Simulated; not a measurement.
# K2PtC2: the cost of one run

Computed with an electronic-structure code (DFT LDA, scalar-relativistic, plane waves, PAW, unless a step's input says otherwise).

**1. The system as given**

Symmetry: P-3m1, No. 164, trigonal system. Conventional cell: a = 5.138 Å, b = 5.138 Å, c = 5.195 Å, α = 90.00°, β = 90.00°, γ = 120.00°. Around K (site symmetry 3m) lie 6 C at 3.01 to 3.46 Å and 3 Pt at 3.30 Å. Around Pt (site symmetry -3m) lie 2 C at 1.96 Å. C (site symmetry 3m) has 1 C at 1.27 Å as nearest neighbours.

Coordinates:

```
K Pt C
1.0
     5.13834    0.00000    0.00000
    -2.56917    4.44993    0.00000
     0.00000    0.00000    5.19454
K Pt C
2 1 2
Direct
  0.33333 0.66667 0.77824
  0.66667 0.33333 0.22176
  0.00000 0.00000 0.50000
  0.00000 0.00000 0.87789
  0.00000 0.00000 0.12211
```

The structure comes from the Materials Project (structure only).

**2. Quick check of gap, pressure and forces**

Contents of input.yaml:

```yaml
crystal:
  lattice:
    - [5.1383393208, 0.0, 0.0]
    - [-2.5691696604, 4.4499323851, 0.0]
    - [0.0, 0.0, 5.1945433]
  atoms:
    - { symbol: K, position: [0.33333333, 0.66666667, 0.77823773] }
    - { symbol: K, position: [0.66666667, 0.33333333, 0.22176227] }
    - { symbol: Pt, position: [0.0, 0.0, 0.5] }
    - { symbol: C, position: [0.0, 0.0, 0.87788653] }
    - { symbol: C, position: [0.0, 0.0, 0.12211347] }
basis:
  ecutwfc: 420
kpoints:
  mp_grid: { grid: [6, 6, 4] }
hamiltonian:
  xc: lda
scf:
  occupations: { method: gaussian, width: 0.1 }
output:
  forces: true
  stress: true
  eigenvalues: true
```

**Question.** How long does this run take on 1 thread of an Arm CPU, shared host, and how much memory does it need?

About 3.8 s, with a peak of 0.36 GiB.
